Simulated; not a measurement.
2 distorted cells of FeO2, built from the fluorite structure. Full-potential LAPW; functional PBE; scalar relativity, no spin–orbit coupling, point nucleus. Occupations are Fermi–Dirac at 0.15 eV on a coarse k-mesh, 3×3×3 Γ-centred; the results hold for that mesh. In metals such a mesh can move stress, forces and moments by their own size. Spin-restricted. With Fe in the cell, a run with spin could end lower.

Question: Rank the cells by free energy an atom on this mesh, lowest first.
A.
8.32 Å³ an atom
```yaml
crystal:
  lattice:
    - [-2.33523, -0.04652, 2.39585]
    - [-0.02368, 2.27464, 2.32564]
    - [-2.28271, 2.29232, 0.00600]
  atoms:
    - { symbol: Fe, position: [0.95596, 0.56419, 0.26996] }
    - { symbol: O, position: [0.18317, 0.81601, 0.50477] }
    - { symbol: O, position: [0.72687, 0.38710, 0.85666] }
```
B.
6.69 Å³ an atom
```yaml
crystal:
  lattice:
    - [-2.13420, -0.01326, 2.07968]
    - [-0.02954, 2.24757, 2.03688]
    - [-2.14495, 2.30112, -0.02401]
  atoms:
    - { symbol: Fe, position: [0.82163, 0.93297, 0.32303] }
    - { symbol: O, position: [0.03079, 0.28342, 0.61703] }
    - { symbol: O, position: [0.58488, 0.76123, 0.08538] }
```

Answer: A (lowest), B (+0.43 eV an atom).

From the lowest up, pressure and r.m.s. force: 31.3 GPa, 6.86 eV/Å; 125.7 GPa, 8.72 eV/Å.
